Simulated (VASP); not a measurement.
ZrO2, 3 atoms in the cell. The cell holds a slab with vacuum, 3 atoms: a = 3.134 Å, b = 3.134 Å, c = 32.000 Å, α = 90.00°, β = 90.00°, γ = 120.00°. The cell was built by a generator and needn't be a form met in nature.

```yaml
Program: VASP 6.6.1
Task: single point
Functional: PBE
Dispersion: D3(BJ)
Potentials_or_basis: VASP PAW PBE potentials, release 64 (Zr_sv, O)
Cutoff: 520 eV
k_mesh: 6 × 6 × 1
Occupations: gaussian, width 0.1 eV
Spin: no spin polarisation
Dipole_correction: yes
Further_INCAR_settings: ALGO = Normal; EDIFF = 1e-07; NBANDS = 19
```

Potentials or basis: VASP PAW PBE potentials, release 64 (Zr_sv, O).

Launch:

```sh
$ cat potpaw_PBE.64/Zr_sv/POTCAR potpaw_PBE.64/O/POTCAR > POTCAR
$ mpirun -np 1 vasp_std > vasp.out
```

Hardware: 1 thread of Intel(R) Xeon(R) Platinum 8488C (Sapphire Rapids) (shared host).

Question: How long does it take, and how much memory?

Answer: It took 57 s on 1 thread of Intel(R) Xeon(R) Platinum 8488C (Sapphire Rapids), with other jobs on the host, peak memory 0.36 GiB. Counts: scf iterations 25, k points 7.
